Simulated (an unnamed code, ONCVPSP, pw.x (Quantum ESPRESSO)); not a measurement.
Mo (Z = 42): does the ONCV potential hold in the solid?

Mo (Z = 42), optimised norm-conserving Vanderbilt (ONCV), made with ONCVPSP 4.0.1.1 (patched build) (LDA (Perdew-Wang 92), scalar-relativistic). Core [Ar] 3d10, reference 4s2 4p6 4d5 5s0.75 5p0.25. Waves: 4s+5s: rc 2.05 bohr, ncon 4, nbas 8, qcut 7 1/bohr, 2 projectors; 4p+5p: rc 1.80 bohr, ncon 3, nbas 8, qcut 9.3 1/bohr, 2 projectors; 4d: rc 2.65 bohr, ncon 4, nbas 9, qcut 5.6 1/bohr, 2 projectors, debl 2.7 Ha. Local part: polynomial inside 1.75 bohr (lpopt 5, dvloc0 6 Ha). Core correction: Teter function, fcfact 2.5, rcfact 1.65.

Atomic tests: cutoffs needed: 21 Ha and 28 Ha (the cutoffs (Ha) at which the residual kinetic energy of the hardest occupied pseudo-wave falls to 1 and 0.1 mHa per electron); ghost test: no bound ghost flagged; no localised positive-energy state flagged; configuration tests: 1 of 4 tests not solved or not reliable.

Crystal test: fcc Mo in pw.x 7.5, no spin, 14³ k-points, Fermi–Dirac smearing 0.01 Ry, cutoffs 65/260 Ry. The reference is all-electron LAPW (unnamed code) with the same functional, mesh and smearing; V0 and B0 come from Birch–Murnaghan fits to the pressures at five volumes. Errors are pseudo minus all-electron; Δ is the rms difference of the E(V) curves that follow from these fits, minima aligned, over ±6 % about the mean V0. Mesh and smearing are coarse, so the numbers serve the comparison and aren't converged zero-temperature values; the lattice is a test structure that the element need not adopt.

All-electron: a0 = 3.938 Å (V0 = 15.27 Å³/atom), B0 = 265.2 GPa.

Task: How far does the potential miss the all-electron equation of state?

Result: mean pressure error (GPa): +4.13; a0 (Å): 3.958; a0 error (%): +0.50; B0 error (%): -0.9; Δ (meV/atom): 13.4. This is a poor potential for the solid. Atomic configuration tests: 1 of 4 tests not solved or not reliable.

| V (Å³/atom) | P all-electron (GPa) | P pseudo (GPa) |
| --- | --- | --- |
| 14.493 | 15.36 | 20.21 |
| 14.875 | 7.32 | 11.78 |
| 15.256 | 0.23 | 4.33 |
| 15.637 | -6.02 | -2.25 |
| 16.019 | -11.54 | -8.08 |

Task: At the middle volume, how do free energy and pressure move when the wave cutoff is lowered (ecutrho kept at four times it)?

Result:

```csv
cutoff (Ry),shift of F (meV/atom),shift of P (GPa)
29,+645.8,-6.08
39,+278.4,-8.93
52,+35.2,-2.31
```

The run at the middle volume (104 k-points, 8 iterations) took about 9.8 s on one core of a shared host (AMD EPYC 9R45 96-Core Processor, 96 threads, 376 GiB, load 50).
